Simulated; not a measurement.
Energy ranking of Ge₂BiO₂ structures

All numbers below come from an electronic-structure code, DFT PBE, scalar-relativistic, plane waves, PAW. All cells share a 420 eV cutoff and Γ-centred k meshes spaced at most about 0.3 Å⁻¹ (about 0.25 or finer for metals, 2π included). No spin polarisation.

Formation energies are uncorrected and refer to the elements' standard structures at the same level (O₂ as a molecule).

These are static total energies at zero pressure. Only the structures computed here compete, so a lower one can exist. Weakly bound directions are ill-defined at this level, which has no dispersion term (P4mm, P-3m1, P6mm), and this can change margins and order among such cells. Spin–orbit coupling, which can matter for Bi, is left out. In I4/mmm, P4mm, P-3m1, P6mm, P-6m2 an odd number of electrons in the primitive cell allows no gap without spin; a larger cell or a magnetic state could open one.

Invented guesses were relaxed alike, and ends that match in structure were merged. ΔE counts from the first row. Coordination counts O atoms around Bi and Ge (those within 1.25 times the shortest such distance or 1.15 times the sum of covalent radii, 1.27 where that leaves under three; the shortest distance is added where it exceeds 1.18 times the sum of covalent radii; a slash parts the counts of unlike sites). The ends were matched against large subsets of the Crystallography Open Database and the Materials Project, so a missing match doesn't prove that a structure is unreported.

| # | reached from | type and space group | atoms | Å³/atom | coordination | ΔE (meV/atom) | gap on mesh (eV) | in databases |
| --- | --- | --- | --- | --- | --- | --- | --- | --- |
| 1 | Gd2BiO2 type (I4/mmm) | I4/mmm (No. 139) | 5 | 19.0 | Ge 4, Bi 8 from 4.2 Å | 0 | 0.00 | no match |
| 2 | random cell | P4mm (No. 99) | 5 | 18.8 | Ge 1, Bi 4 | 49 | 0.00 | no match |
| 3 | random cell | P-3m1 (No. 164) | 5 | 18.2 | Ge 3, Bi 2 from 2.6 Å | 106 | 0.00 | no match |
| 4 | random cell | P6mm (No. 183) | 5 | 16.6 | Ge 1, Bi 6 from 2.6 Å | 176 | 0.00 | no match |
| 5 | random cell | P-6m2 (No. 187) | 5 | 18.7 | Ge 6 from 2.9 Å/6 from 3.0 Å, Bi 6 from 3.0 Å | 1259 | 0.00 | no match |

The lowest: Space group I4/mmm (No. 139), tetragonal, a = 3.511 Å, c = 15.440 Å. Ge is surrounded by 4 O at 2.07 Å, 4 Ge at 3.31 Å, 4 Ge at 3.51 Å and 4 Bi at 3.72 Å; Bi is surrounded by 4 Bi at 3.51 Å and 8 Ge at 3.72 Å; O has 4 Ge at 2.07 Å and 4 O at 2.48 Å. Its energy over the elements is −0.64 eV/atom. A negative formation energy is needed for stability but isn't enough: competing phases decide. An observed structure of this formula, if there is one, may be missing.

```xyz
5
Lattice="-1.7555 1.7555 7.7201 1.7555 -1.7555 7.7201 1.7555 1.7555 -7.7201" Properties=species:S:1:pos:R:3 pbc="T T T"
Ge    0.0000    0.0000   10.4868
Ge    0.0000    0.0000    4.9534
Bi    0.0000    0.0000    0.0000
O     0.0000    1.7555    3.8601
O     1.7555    0.0000    3.8601
```

The second: Space group P4mm (No. 99), tetragonal, a = 4.089 Å, c = 5.628 Å. Around Ge lies 1 O at 1.89 Å; Bi has 4 O at 2.27 Å; around O lie 1 Ge at 1.89 Å and 2 Bi at 2.27 Å. The shortest distance is 2.07 Å (Ge–O) in the first and 1.89 Å (Ge–O) in the second. Cells relaxed within their symmetry can be saddle points.

```
Ge Bi O
1.0
     4.08914    0.00000    0.00000
     0.00000    4.08914    0.00000
     0.00000    0.00000    5.62840
Ge Bi O
2 1 2
Direct
  0.50000 0.00000 0.10544
  0.00000 0.50000 0.10544
  0.50000 0.50000 0.61693
  0.50000 0.00000 0.44061
  0.00000 0.50000 0.44061
```

Some types were kept out of the candidates beforehand, so the set may lack a known form.
